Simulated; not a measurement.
## Coordination and ¹⁷O quadrupole coupling in WO3 at a changed volume

Cell: a refined structure from the COD, relaxed with PBE at fixed cell and then changed (volume scaled by 1.06).

Space group P6/mmm (No. 191); a = 7.4411, c = 3.9755 Å, γ = 120.00°.

```
site  Wyckoff  site symmetry       x       y       z
   W       3f            mmm  0.5000  0.0000  0.0000
  O4       3g            mmm  0.5000  0.0000  0.5000
  O7       6l            mm2  0.2116  0.4231  0.0000
```

One atom of each set is listed.

Level of theory: DFT, PBE, plane waves and PAW, scalar-relativistic, 420 eV cutoff, Γ-centred 4×4×5 k-points, Fermi–Dirac smearing 0.02 eV.

Q(¹⁷O) = -25.58 mb.

Question: Rank these O sites by |C_Q|, smallest first.
A. O7: 2 W at 1.93 Å, angle 150°
B. O4: 2 W at 1.99 Å, angle 180°

Answer: A (1.71 MHz, η = 0.15), B (3.21 MHz, η = 0.00).

At O7 V_zz runs parallel to the line that joins its two neighbours (within 1°). At O4 V_zz points along the line of its two bonds (within 1°).

Without spin–orbit coupling the gradients at and beside W can be off by some per cent, at some sites by more. At this changed cell the PBE pressure is -9 GPa. The atoms aren't relaxed in the changed cell (largest force 0.6 eV/Å).

Run time: the run behind this (12 atoms in its input) took 12 s of wall time on one thread of Arm Neoverse V2. Launch command: `dft run input.yaml --threads 1 --pin off --max-ram 2560MiB --backend cpu --events-out ev --progress --plain --runs-dir out`. The host was shared, and the program was a development build.
